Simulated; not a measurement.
## Two states of VO₂

```xyz
6
Lattice="4.6842 0.0000 0.0000 0.0000 4.6842 0.0000 0.0000 0.0000 3.0792" Properties=species:S:1:pos:R:3 pbc="T T T"
V     0.0000    0.0000    0.0000
V     2.3421    2.3421    1.5396
O     1.4240    1.4240    0.0000
O     3.2602    3.2602    0.0000
O     3.7661    0.9181    1.5396
O     0.9181    3.7661    1.5396
```

Method: PBE, with U_eff = 4.14 eV on V d (all-electron-ortho-atomic projectors); PAW, plane waves to 420 eV, 4×4×6 (shifted by 0.5, 0.5, 0 steps) mesh, gaussian occupations (width 0.0617 eV), atoms fixed.

State A: V1 up, V2 up (collinear spin). State B: V1 up, V2 down (collinear spin).

Task: Compare the two self-consistent states.

Result: State A is lower by 6.9 meV an atom at zero smearing.

```json
{"state": "A", "free energy (meV/atom)": "0.0", "largest moment in a small sphere (μB)": "0.96", "net moment (μB/cell)": "2.00", "gap on mesh (eV)": "0.94", "pressure (GPa)": "-18.1", "largest force (eV/Å)": "0.11"}
{"state": "B", "free energy (meV/atom)": "6.9", "largest moment in a small sphere (μB)": "0.90", "net moment (μB/cell)": "0.00", "gap on mesh (eV)": "1.30", "pressure (GPa)": "-18.3", "largest force (eV/Å)": "0.12"}
```

Origin: a known structure type with other elements, at an estimated volume, so it need not be a known compound. Caveats: atoms or cell far from equilibrium; the mesh misses a band edge that the path finds; an odd or shifted mesh can miss the band edges, so this level's true gap may be smaller.

Time and hardware: of two timed runs behind this (inputs of 6 atoms), the shorter took 74 s of wall time and the longer 75 s, on one thread (processor not recorded). The program was a development build.
